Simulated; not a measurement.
Computed with DFT PBE, scalar-relativistic, plane waves, PAW. Settings: cutoff 420 eV, Γ-centred meshes spaced at most about 0.3 Å⁻¹, and about 0.25 Å⁻¹ or finer for metals (2π included), Gaussian smearing. No spin polarisation in the final relaxations.

These are static total energies at zero pressure.

Two relaxed structures of Sn₃SbSe:

A.

```cif
data_structure
_symmetry_space_group_name_H-M 'Pm-3m'
_symmetry_Int_Tables_number 221
_cell_length_a 5.5426
_cell_length_b 5.5426
_cell_length_c 5.5426
_cell_angle_alpha 90.000
_cell_angle_beta 90.000
_cell_angle_gamma 90.000
_cell_volume 170.27
loop_
_atom_site_label
_atom_site_type_symbol
_atom_site_symmetry_multiplicity
_atom_site_Wyckoff_symbol
_atom_site_fract_x
_atom_site_fract_y
_atom_site_fract_z
_atom_site_occupancy
Sn1 Sn 3 c 0.50000 0.00000 0.50000 1
Sb1 Sb 1 a 0.00000 0.00000 0.00000 1
Se1 Se 1 b 0.50000 0.50000 0.50000 1
```

B.

```cif
data_structure
_symmetry_space_group_name_H-M 'R3m:H'
_symmetry_Int_Tables_number 160
_cell_length_a 6.8527
_cell_length_b 6.8527
_cell_length_c 13.4310
_cell_angle_alpha 90.000
_cell_angle_beta 90.000
_cell_angle_gamma 120.000
_cell_volume 546.22
loop_
_atom_site_label
_atom_site_type_symbol
_atom_site_symmetry_multiplicity
_atom_site_Wyckoff_symbol
_atom_site_fract_x
_atom_site_fract_y
_atom_site_fract_z
_atom_site_occupancy
Sn1 Sn 9 b 0.02237 0.51119 0.06859 1
Sb1 Sb 3 a 0.33333 0.66667 0.55483 1
Se1 Se 3 a 0.33333 0.66667 0.25748 1
```

Question: Which is lower in energy, and by how much?

Answer: B is lower, by 225 meV/atom. A has the antiperovskite type, space group Pm-3m (No. 221), 34.1 Å³/atom and no gap on its mesh; B has space group R3m (No. 160), 36.4 Å³/atom and no gap. Counting Sb or Se atoms around Sn (for each partner element, those within 1.25 times its shortest distance or 1.15 times the sum of covalent radii, where it is the nearest in units of that sum or under 1.3), A has Sn 2 and B has Sn 3. The lower one is the more open, so pressure narrows the difference. Even the lower one lies +0.12 eV/atom against the reference forms of the elements (uncorrected), so neither is stable at this level. In A, Sn has 2 Se at 2.77 Å, 4 Sb at 3.92 Å and 8 Sn at 3.92 Å; Sb has 12 Sn at 3.92 Å (long contacts); Se has 6 Sn at 2.77 Å. In B, around Sn lie 1 Se at 2.87 Å, 1 Sb at 2.95 Å, 1 Se at 3.14 Å, 2 Sn at 3.20 Å and 2 Sn at 3.66 Å; Sb is surrounded by 3 Sn at 2.95 Å; around Se lie 3 Sn at 2.87 Å and 3 Sn at 3.14 Å. Both come from invented guesses.

These runs have no spin–orbit coupling, which can matter for Sb. A magnetic state wasn't ruled out in cells without spin, among them R3m. Cells relaxed within their symmetry can be saddle points.

Time and hardware: of two of the runs behind this (PBE cell relaxation; inputs of 5 atoms), the shorter took 38 s of wall time and the longer 4.6 min, on one thread of Arm Neoverse V2. Launch command: `dft run input.yaml --threads 1 --pin off --max-ram 2560MiB --backend cpu --events-out ev --progress --plain --runs-dir out`. The hosts were shared, so the times are rough. The program was a development build.
